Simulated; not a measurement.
**BaO (rocksalt structure)**

**What was measured.** A printed reference work, textbook reports, for a bulk crystal of BaO: lattice constant a 5.539 Å.

The results are compared with them further down.

Computed with an electronic-structure code (plane waves, PAW, 420 eV cutoff): PBE, scalar-relativistic, no spin polarisation, 10×10×10 k-mesh, Gaussian smearing of 0.05 eV. The datasets are the program's generated set soft_2.

```
CELL_PARAMETERS angstrom
0.00000 2.78682 2.78682
2.78682 0.00000 2.78682
2.78682 2.78682 0.00000
ATOMIC_POSITIONS crystal
Ba 0.50000 0.50000 0.50000
O 0.00000 0.00000 0.00000
```

The compound is reported in the structure type of the start.

The geometry was relaxed with PBE and stays fixed; the gap of the first row includes a band path, the others are on their meshes. A negative pressure means that the level wants a smaller cell.

| level | k-mesh | gap (eV) | P (GPa) | rough cost (core-min) |
| --- | --- | --- | --- | --- |
| PBE | 10×10×10 | 2.10 | 0.0 | – |
| PBE with spin–orbit coupling | 10×10×10 | 2.06 | 0.0 | 0.19 |

(1) One more run on this cell gave a gap of 2.00 eV, a pressure of -3.2 GPa. Which level was it?
A. LDA (10×10×10)
B. r²SCAN (10×10×10, 500 eV)
C. PBEsol (10×10×10)
D. HSE06 (6×6×6)

(2) One more run on this cell gave a gap of 1.97 eV, a pressure of -5.5 GPa. Which level was it?
A. HSE06 (6×6×6)
B. PBEsol (10×10×10)
C. r²SCAN (10×10×10, 500 eV)
D. LDA (10×10×10)

Answers:

(1) C.

(2) D.

The levels offered and not asked for:
```
 level            k-mesh  gap (eV)  P (GPa)  rough cost (core-min)
 HSE06             6×6×6      3.37     -1.6                    0.5
r²SCAN  10×10×10, 500 eV      2.43     -1.2                   0.07
```

**Reading the ladder.**

To first order a pressure P at this geometry moves the equilibrium volume by ΔV/V ≈ P/B0, with B0 = 69 GPa from PBE's equation of state: r²SCAN −1.17/69.1 = −1.7 %, about 21.3 Å³/atom; PBEsol −3.19/69.1 = −4.6 %, about 20.6 Å³/atom; LDA −5.49/69.1 = −7.9 %, about 19.9 Å³/atom; HSE06 −1.63/69.1 = −2.4 %, about 21.1 Å³/atom (from 21.64). These are estimates, not relaxations, and those over 6 % overshoot where the cell shrinks, since it stiffens.

The pressures rise from LDA over PBEsol to PBE. The gradient terms favour an uneven density and so weaken the binding; PBEsol's are smaller than PBE's, and LDA has none.

HSE06 widens the gap from 2.10 to 3.37 eV (meshes differ): its quarter of short-range exact exchange removes part of the self-interaction that holds occupied states too high in PBE.

**Against experiment.** Against the measured lattice constant a of BaO, 5.539 Å (a printed reference work, textbook), the calculated 5.574 Å is off by +0.6 %. The calculation is for a static lattice, without zero-point motion or thermal expansion.

Kohn–Sham gaps of semilocal functionals lie under measured ones, often by a third or more.

The hybrid's mesh is coarser. The hybrid's pressure is less tightly converged. Pressures are a third of the stress tensor's trace; costs are rough, on shared cores (Arm Neoverse V2).
